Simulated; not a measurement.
Input

```yaml
crystal:
  lattice:
    - [2.5472293277, 0.0, 0.0]
    - [-1.2736146638, 2.2059653071, 0.0]
    - [0.0, 0.0, 9.5255429334]
  atoms:
    - { symbol: Zn, position: [1.0, 1.0, 1.0] }
    - { symbol: Zn, position: [1.0, 1.0, 0.5] }
    - { symbol: Zn, position: [0.3333333333, 0.6666666667, 0.25] }
    - { symbol: Zn, position: [0.6666666667, 0.3333333333, 0.75] }
hamiltonian:
  xc: pbe
  pseudopotentials:
    kind: paw
    paw:
      Zn: "pseudopotentials/Zn.paw"
basis:
  ecutwfc: 420
  fft_grid_basis: typed
kpoints:
  mp_grid: { grid: [18, 18, 5], shift: [0, 0, 0] }
magnetization:
  spin_polarized: false
scf:
  occupations: { method: fermi_dirac, width: 0.1 }
output:
  stress: true
```

Terminal output

```
Engine: dft, x86_64-unknown-linux-gnu
Pseudopotentials: kind: paw
Pseudopotential: Zn, paw, valence charge 12, recommended cutoff 420 eV (normal) 
Functional definition: PBE
  parameter kappa = 0.804
  parameter beta = 0.06672455060314922
  exchange = pbe_x(kappa = kappa, mu = beta*pi^2/3)
  correlation = pbe_c(beta = beta)
Crystal: 4 atoms, lattice volume = 53.525 Å³
Basis set: ecut = 420 eV, 1093 PW (Γ)
Bands: 28, of which v1, the nominal top of the filled ones, is band 24 counted from 1 (23 counted from 0)
Symmetry: 24 space group operations
Space group: P63/mmc (ITA 194), of the structure as read, at distance tolerance 3.8e-5 Å
k-points: 111 of 1620
Non-local potential: Zn, projectors of the file, l = 0: 2, l = 1: 2, l = 2: 3, l = 3: 1
PAW form: soft (Blöchl's): semilocal exchange-correlation on the pseudo side does not see the compensation charge
PAW one-centre angular grid: Zn, 590 points (default); XC on 64 Gauss nodes
Initial density: superposition of atomic densities (neutral atoms: chi_scale 0, normalization atom), corrected by the library's trained network
Initial wavefunctions: pseudopotential atomic-orbital guess
Functional: x = pbe(κ = 0.804, μ = 0.2195149727645171), c = pbe(β = 0.06672455060314922)
SCF iter   1: F=—  HF=-13275.841998 eV  |F-HF|=—  |Δ(HF+E_count)|=         —  Δρ=1.30e-3  dr2=5.71e-4  ethr=1.77e-3  ⟨swp⟩=5.6  Hψ=12591  notcnv=0
SCF iter   2: F=—  HF=-13275.843072 eV  |F-HF|=—  |Δ(HF+E_count)|=   1.07e-3  Δρ=7.68e-4  dr2=2.35e-4  ethr=1.19e-6  ⟨swp⟩=2.2  Hψ=6698  notcnv=0
SCF iter   3: F=—  HF=-13275.843205 eV  |F-HF|=—  |Δ(HF+E_count)|=   1.33e-4  Δρ=8.86e-4  dr2=3.21e-4  ethr=4.91e-7  ⟨swp⟩=2.0  Hψ=5812  notcnv=0
SCF iter   4: F=—  HF=-13275.843084 eV  |F-HF|=—  |Δ(HF+E_count)|=   1.21e-4  Δρ=1.17e-4  dr2=4.57e-6  ethr=4.91e-7  ⟨swp⟩=2.0  Hψ=5722  notcnv=0
SCF iter   5: F=—  HF=-13275.843087 eV  |F-HF|=—  |Δ(HF+E_count)|=   2.78e-6  Δρ=4.87e-5  dr2=1.53e-6  ethr=9.51e-9  ⟨swp⟩=2.0  Hψ=5766  notcnv=0
SCF iter   6: F=—  HF=-13275.843086 eV  |F-HF|=—  |Δ(HF+E_count)|=   5.93e-7  Δρ=3.85e-5  dr2=4.04e-7  ethr=3.19e-9  ⟨swp⟩=2.0  Hψ=5761  notcnv=0
SCF iter   7: F=-13275.843086 eV  HF=-13275.843086 eV  |F-HF|=1.14e-8  |Δ(HF+E_count)|=   7.73e-8  Δρ=6.63e-6  dr2=1.73e-8  ethr=2.08e-10  ⟨swp⟩=3.2  Hψ=14299  notcnv=0
SCF 1 converged in 7 iterations: F = -13275.843086 eV  dr2 = 1.73e-8
SCF converged after 7 iterations
Free energy (F): -13275.843086 eV
Harris-Foulkes:  -13275.843086 eV  (|F-HF|=1.14e-8)
Internal energy: -13275.823692 eV  (E = F + TS)
E sigma→0 (E₀):  -13275.833389 eV
Entropy (-TS):   -0.019393 eV (-4.848 meV/atom)
Fermi energy:    13.151920 eV
--- Per-component energies (eV) ---
  E_band       = 276.234677
  E_kinetic    = 529.762330
  E_local      = -5810.515531  (includes V_loc(G=0)·N_el)
  E_nonlocal   = 2437.806919
  E_hartree    = 2446.457139
  E_xc         = -555.278361
  E_vxc        = -216.414401  (∫ρ·V_xc dr)
  E_paw        = -7293.778918  (= ΣΔE_a)
  E_vpaw       = -1557.315616  (= ΣTr[D̂ρ^β])
  E_aug_tail   = -0.001405  (compensation charges beyond the density's cutoff)
  E_ewald      = -5030.275866
  E_smearing   = -0.019393  (= −TS)
  E_closure    = -0.000000  (closes the sum)
  Σ components = -13275.843086   (vs F -13275.843086, Δ=0.00e0)
--- Stress (GPa, compression-positive) ---
       13.768946       0.000000       0.000000
        0.000000      13.768946       0.000000
        0.000000       0.000000      11.721109
  P = ⅓ Tr σ = 13.0863 GPa (130.863 kbar)
```

The PBE equation of state behind this (4 atoms in its input) took 14 s on one thread (processor not recorded). The program was a development build.
